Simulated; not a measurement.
The cell of Si is invented: one element on all sites of the CeSnRu type (C2/m, No. 12). Lengths were set from tabulated atomic sizes, so they are only a guess.

```
CELL_PARAMETERS angstrom
5.63915 -2.31251 0.00000
5.63915 2.31251 0.00000
-1.26298 0.00000 4.60575
ATOMIC_POSITIONS crystal
Si 0.86532 0.86532 0.16599
Si 0.13468 0.13468 0.83401
Si 0.58640 0.58640 0.32365
Si 0.41360 0.41360 0.67635
Si 0.18731 0.18731 0.31320
Si 0.81269 0.81269 0.68680
```

Level of theory: DFT PBE, scalar-relativistic, plane waves, PAW. Cutoff 420 eV, Gaussian smearing, Γ-centred meshes. Cell and atoms relax first on a coarse mesh and then on a finer one. In between, the cell is made exact in the group found at 0.06 Å. In metals the finer mesh still leaves noise of several meV/atom or more. The steps can't lower the symmetry of their start. No spin polarisation.

A guess keeps its type if space group and coordination stay and the shape of the cell changes little (axis ratios within about 15 %, angles within 6°); the volume may change.

Q: Does it keep its structure type, or change into something else?

A: It doesn't keep its type. The symmetry goes from C2/m (No. 12) to I4_1/amd (No. 141), and the primitive cell from 6 to 2 atoms. The end has the beta-tin type. The volume per atom shrinks by 23.3 %, from 20.0 to 15.3 Å³. The shortest distance goes from 2.21 Å (Si–Si) to 2.50 Å (Si–Si). Counting neighbours within 15 % of an atom's shortest distance, the start has Si 1/4 and the end Si 6. In detail, at the end Si is surrounded by 4 Si at 2.50 Å and 2 Si at 2.65 Å.

```cif
data_structure
_symmetry_space_group_name_H-M 'P 1'
_symmetry_Int_Tables_number 1
_cell_length_a 3.6519
_cell_length_b 3.6519
_cell_length_c 3.6519
_cell_angle_alpha 97.572
_cell_angle_beta 97.572
_cell_angle_gamma 137.429
_cell_volume 30.70
loop_
_atom_site_label
_atom_site_type_symbol
_atom_site_fract_x
_atom_site_fract_y
_atom_site_fract_z
_atom_site_occupancy
Si1 Si 0.50000 0.50000 0.00000 1
Si2 Si 0.25000 0.75000 0.50000 1
```

The last run used a 22×22×22 mesh for its 2-atom cell and Gaussian smearing of 0.10 eV. Symmetry constrained the relaxation, so the result can be a saddle point.

In counts of neighbours, a slash parts the counts of unlike sites.

Wall times, where recorded: PBE single point (6 atoms), 7.3 s; PBE cell relaxation (2 runs, 2 to 6 atoms), 2.5 to 4.7 min each. They ran on one thread of Intel Xeon at 2.5 GHz (Skylake/Cascade Lake). Launch command: `dft run input.yaml --threads 1 --pin off --max-ram 2560MiB --backend cpu --events-out ev --progress --plain --runs-dir out`. The times give a sense of scale, and aren't a controlled comparison. The hosts were shared with other jobs. The program was a development build.
